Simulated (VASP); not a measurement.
# H4CN2O (P-42_1m) in VASP: notebook, part 2 of 2

VASP 6.6.1. Earlier steps stand in the parts before.

## Step 3: Electric field gradients, r2SCAN

POSCAR

```
H4CN2O
1.0
    5.5780000000      0.0000000000      0.0000000000
    0.0000000000      5.5780000000      0.0000000000
    0.0000000000      0.0000000000      4.6860000000
H C N O
8 2 4 2
Direct
    0.2597193920      0.7597193920      0.2841704736
    0.7597193920      0.7402806080      0.7158295264
    0.7402806080      0.2402806080      0.2841704736
    0.2402806080      0.2597193920      0.7158295264
    0.1435189372      0.6435189372      0.9629564116
    0.6435189372      0.8564810628      0.0370435884
    0.8564810628      0.3564810628      0.9629564116
    0.3564810628      0.1435189372      0.0370435884
    0.0000000000      0.5000000000      0.3303593549
    0.5000000000      0.0000000000      0.6696406451
    0.1459652215      0.6459652215      0.1804316509
    0.6459652215      0.8540347785      0.8195683491
    0.8540347785      0.3540347785      0.1804316509
    0.3540347785      0.1459652215      0.8195683491
    0.0000000000      0.5000000000      0.6019460905
    0.5000000000      0.0000000000      0.3980539095
```

INCAR.step1

```
PREC = Accurate ; ENCUT = 520
ISMEAR = -1 ; SIGMA = 0.02
LREAL = Auto ; LASPH = T
NELM = 100 ; NBANDS = 38
GGA = PE ; ALGO = Normal
EDIFF = 1E-4 ; LWAVE = T
LCHARG = F
```

INCAR.step2

```
PREC = Accurate ; ENCUT = 520
EDIFF = 1E-8 ; ISMEAR = -1
SIGMA = 0.02 ; LREAL = Auto
LASPH = T ; NELM = 100
ALGO = Normal ; ISIF = 2
LWAVE = F ; LCHARG = F
METAGGA = R2SCAN ; LMIXTAU = T
LEFG = T ; NBANDS = 38
ISTART = 1
```

KPOINTS

```
Automatic mesh
0
Gamma
  4 4 5
```

Potentials or basis: VASP PAW PBE potentials, release 64 (H, C, N, O).

Run with:

```console
cat potpaw_PBE.64/H/POTCAR potpaw_PBE.64/C/POTCAR potpaw_PBE.64/N/POTCAR potpaw_PBE.64/O/POTCAR > POTCAR
cp INCAR.step1 INCAR
mpirun -np 1 vasp_std > vasp.out
cp INCAR.step2 INCAR
mpirun -np 1 vasp_std > vasp.out
```

OUTCAR:

```text
PREC = Accurate
   ENCUT = 520
   EDIFF = 1E-8
   ISMEAR = -1
   LREAL = Auto
   LASPH = T
   NELM = 100
   ISIF = 2
   METAGGA = R2SCAN
   ISTART = 1

 ion  position               nearest neighbor table
   1  0.260  0.760  0.284-  11 1.02
   2  0.760  0.740  0.716-  12 1.02
   3  0.740  0.240  0.284-  13 1.02
   4  0.240  0.260  0.716-  14 1.02
   5  0.144  0.644  0.963-  11 1.02
   6  0.644  0.856  0.037-  12 1.02
   7  0.856  0.356  0.963-  13 1.02
   8  0.356  0.144  0.037-  14 1.02
   9  0.000  0.500  0.330-  15 1.27  13 1.35  11 1.35
  10  0.500  0.000  0.670-  16 1.27  14 1.35  12 1.35
  11  0.146  0.646  0.180-   5 1.02   1 1.02   9 1.35
  12  0.646  0.854  0.820-   6 1.02   2 1.02  10 1.35
  13  0.854  0.354  0.180-   7 1.02   3 1.02   9 1.35
  14  0.354  0.146  0.820-   8 1.02   4 1.02  10 1.35
  15  0.000  0.500  0.602-   9 1.27
  16  0.500  0.000  0.398-  10 1.27

  LATTYP: Found a simple tetragonal cell.
 ALAT       =     5.5780000000
 C/A-ratio  =     0.8400860523

  Lattice vectors:

 A1 = (   5.5780000000,   0.0000000000,   0.0000000000)
 A2 = (   0.0000000000,   5.5780000000,   0.0000000000)
 A3 = (   0.0000000000,   0.0000000000,   4.6860000000)

Analysis of symmetry for initial positions (statically):
=====================================================================
 Subroutine PRICEL returns:
 Original cell was already a primitive cell.

 Routine SETGRP: Setting up the symmetry group for a
 simple tetragonal supercell.

 Subroutine GETGRP returns: Found  8 space group operations
 (whereof  4 operations were pure point group operations)
 out of a pool of 16 trial point group operations.

The static configuration has the point symmetry S_4 .
 The point group associated with its full space group is D_2d.

Analysis of symmetry for dynamics (positions and initial velocities):
=====================================================================
 Subroutine PRICEL returns:
 Original cell was already a primitive cell.

 Routine SETGRP: Setting up the symmetry group for a
 simple tetragonal supercell.

 Subroutine GETGRP returns: Found  8 space group operations
 (whereof  4 operations were pure point group operations)
 out of a pool of 16 trial point group operations.

The dynamic configuration has the point symmetry S_4 .
 The point group associated with its full space group is D_2d.

 Subroutine INISYM returns: Found  8 space group operations
 (whereof  4 operations are pure point group operations),
 and found     1 'primitive' translations

----------------------------------------------------------------------------------------

                                     Primitive cell

  volume of cell :     145.8006

  direct lattice vectors                    reciprocal lattice vectors
     5.578000000  0.000000000  0.000000000     0.179275726  0.000000000  0.000000000
     0.000000000  5.578000000  0.000000000     0.000000000  0.179275726  0.000000000
     0.000000000  0.000000000  4.686000000     0.000000000  0.000000000  0.213401622

[... 136 lines left out ...]
  energy-cutoff  :      520.00
  volume of cell :      145.80
 maximum number of plane-waves:      3957
 NGX is ok and might be reduce to    42
   NGX = 21   NGY = 21   NGZ = 17

 number of electron      47.9999982 magnetization

 Free energy of the ion-electron system (eV)
  ---------------------------------------------------
  ext. energy  EPLUGINS =         0.00000000
  ---------------------------------------------------
  free energy    TOTEN  =      -104.80924830 eV

  energy without entropy =     -104.80924830  energy(sigma->0) =     -104.80924830

 E-fermi :  -1.0820     XC(G=0):  -8.4561

 val. band max:       -1.5394453668   @ k =   0.0000   0.0000   0.0000
 cond. band min:       4.0179295010   @ k =   0.0000   0.0000   0.0000
 fundamental gap:      5.5573748678
 Fermi energy:        -1.0820307309

 k-point     1 :       0.0000    0.0000    0.0000
  band No.  band energies     occupation
      1     -23.0666      2.00000
      2     -22.8725      2.00000
      3     -19.3940      2.00000
      4     -19.3360      2.00000
      5     -18.2258      2.00000
      6     -18.2258      2.00000
[... 691 lines left out ...]
     35      10.8119      0.00000
     36      10.8119      0.00000
 [bands above 36 left out]

------------------------ aborting loop because EDIFF is reached ----------------------------------------

  FORCE on cell =-STRESS in cart. coord.  units (eV):
  Direction    XX          YY          ZZ          XY          YZ          ZX
  --------------------------------------------------------------------------------------
  -------------------------------------------------------------------------------------
  Total       -1.3354570     -1.3354570     -2.6062110      0.0000000      0.0000000      0.0000000
  in kB      -14.6751036    -14.6751036    -28.6391981      0.0000000      0.0000000      0.0000000
  external PRESSURE =     -19.3298017 kB  Pullay stress =       0.0000000 kB

 VOLUME and BASIS-vectors are now :
 -----------------------------------------------------------------------------
  energy-cutoff  :      520.00
  volume of cell :      145.80
      direct lattice vectors                 reciprocal lattice vectors
     5.578000000  0.000000000  0.000000000     0.179275726  0.000000000  0.000000000
     0.000000000  5.578000000  0.000000000     0.000000000  0.179275726  0.000000000
     0.000000000  0.000000000  4.686000000     0.000000000  0.000000000  0.213401622

 POSITION                                       TOTAL-FORCE (eV/Angst)
 -----------------------------------------------------------------------------------
      1.44871      4.23771      1.33162        -0.181904     -0.181904     -0.120091
      4.23771      4.12929      3.35438        -0.181904      0.181904      0.120091
      4.12929      1.34029      1.33162         0.181904      0.181904     -0.120091
      1.34029      1.44871      3.35438         0.181904     -0.181904      0.120091
      0.80055      3.58955      4.51241        -0.010325     -0.010325      0.268380
      3.58955      4.77745      0.17359        -0.010325      0.010325     -0.268380
[... 8 lines left out ...]
      0.00000      2.78900      2.82072         0.000000     -0.000000     -0.179323
      2.78900      0.00000      1.86528         0.000000     -0.000000      0.179323
 -----------------------------------------------------------------------------------
    total drift:                               -0.000000     -0.000000     -0.000000

  FREE ENERGIE OF THE ION-ELECTRON SYSTEM (eV)
  ---------------------------------------------------
  free  energy   TOTEN  =      -104.8092483000 eV

  energy  without entropy=     -104.8092483000  energy(sigma->0) =     -104.80924830

 Electric field gradients (V/A^2)
---------------------------------------------------------------------
 ion       V_xx      V_yy      V_zz      V_xy      V_xz      V_yz
---------------------------------------------------------------------
   1       1.093     1.093    -2.185    20.322    13.623    13.623
   2       1.093     1.093    -2.185   -20.322   -13.623    13.623
   3       1.093     1.093    -2.185    20.322   -13.623   -13.623
   4       1.093     1.093    -2.185   -20.322    13.623   -13.623
   5     -16.441   -16.441    32.881     3.112     0.102     0.102
   6     -16.441   -16.441    32.881    -3.112    -0.102     0.102
[... 8 lines left out ...]
  15     -63.975   -63.975   127.950   -62.328     0.000    -0.000
  16     -63.975   -63.975   127.950    62.328     0.000    -0.000
---------------------------------------------------------------------

 Electric field gradients after diagonalization (V/A^2)
 (convention: |V_zz| > |V_xx| > |V_yy|)
----------------------------------------------------------------------
 ion       V_xx      V_yy      V_zz     asymmetry (V_yy - V_xx)/ V_zz
----------------------------------------------------------------------
   1     -19.230   -12.978    32.207       0.194
   2     -19.230   -12.978    32.207       0.194
   3     -19.230   -12.978    32.207       0.194
   4     -19.230   -12.978    32.207       0.194
   5     -19.552   -13.329    32.882       0.189
   6     -19.552   -13.329    32.882       0.189
[... 8 lines left out ...]
  15    -126.303    -1.647   127.950       0.974
  16    -126.303    -1.647   127.950       0.974
----------------------------------------------------------------------

           NMR quadrupolar parameters

 Cq : quadrupolar parameter    Cq=e*Q*V_zz/h
 eta: asymmetry parameters     (V_yy - V_xx)/ V_zz
 Q  : nuclear electric quadrupole moment in mb (millibarn)
----------------------------------------------------------------------
 ion       Cq(MHz)       eta       Q (mb)
----------------------------------------------------------------------
   1       0.078       0.194       1.000
   2       0.078       0.194       1.000
   3       0.078       0.194       1.000
   4       0.078       0.194       1.000
   5       0.080       0.189       1.000
   6       0.080       0.189       1.000
[... 8 lines left out ...]
  15       0.309       0.974       1.000
  16       0.309       0.974       1.000
----------------------------------------------------------------------
```

Run time: 4.7 min. Hardware: 1 thread of AMD EPYC 9R45 (Zen 5), shared host; peak memory 0.26 GiB.

Results:

* Free energy: -104.8092 eV
* Pressure: -1.9 GPa
* Largest force: 0.284 eV/Å
* Band gap on the k mesh: 5.56 eV, direct

Forces on the atoms (eV/Å):
```
H   -0.182 -0.182 -0.120
H   -0.182  0.182  0.120
H    0.182  0.182 -0.120
H    0.182 -0.182  0.120
H   -0.010 -0.010  0.268
H   -0.010  0.010 -0.268
H    0.010  0.010  0.268
H    0.010 -0.010 -0.268
C    0.000  0.000 -0.107
C    0.000  0.000  0.107
N    0.034  0.034 -0.019
N    0.034 -0.034  0.019
N   -0.034 -0.034 -0.019
N   -0.034  0.034  0.019
O    0.000  0.000 -0.179
O    0.000  0.000  0.179
```

Electric field gradients, principal values (V/Å²):
| atom | Vxx | Vyy | Vzz |
| --- | --- | --- | --- |
| 1 H | -12.978 | -19.230 | 32.207 |
| 2 H | -12.978 | -19.230 | 32.207 |
| 3 H | -12.978 | -19.230 | 32.207 |
| 4 H | -12.978 | -19.230 | 32.207 |
| 5 H | -13.329 | -19.552 | 32.882 |
| 6 H | -13.329 | -19.552 | 32.882 |
| 7 H | -13.329 | -19.552 | 32.882 |
| 8 H | -13.329 | -19.552 | 32.882 |
| 9 C | -18.108 | -20.106 | 38.214 |
| 10 C | -18.108 | -20.106 | 38.214 |
| 11 N | 26.380 | 50.587 | -76.967 |
| 12 N | 26.380 | 50.587 | -76.967 |
| 13 N | 26.380 | 50.587 | -76.967 |
| 14 N | 26.380 | 50.587 | -76.967 |
| 15 O | -1.647 | -126.303 | 127.950 |
| 16 O | -1.647 | -126.303 | 127.950 |

Caveat: the PAW data sets were made with another functional, which shifts forces and pressure a little; an odd mesh through Γ misses points on the zone boundary, where band edges often lie.
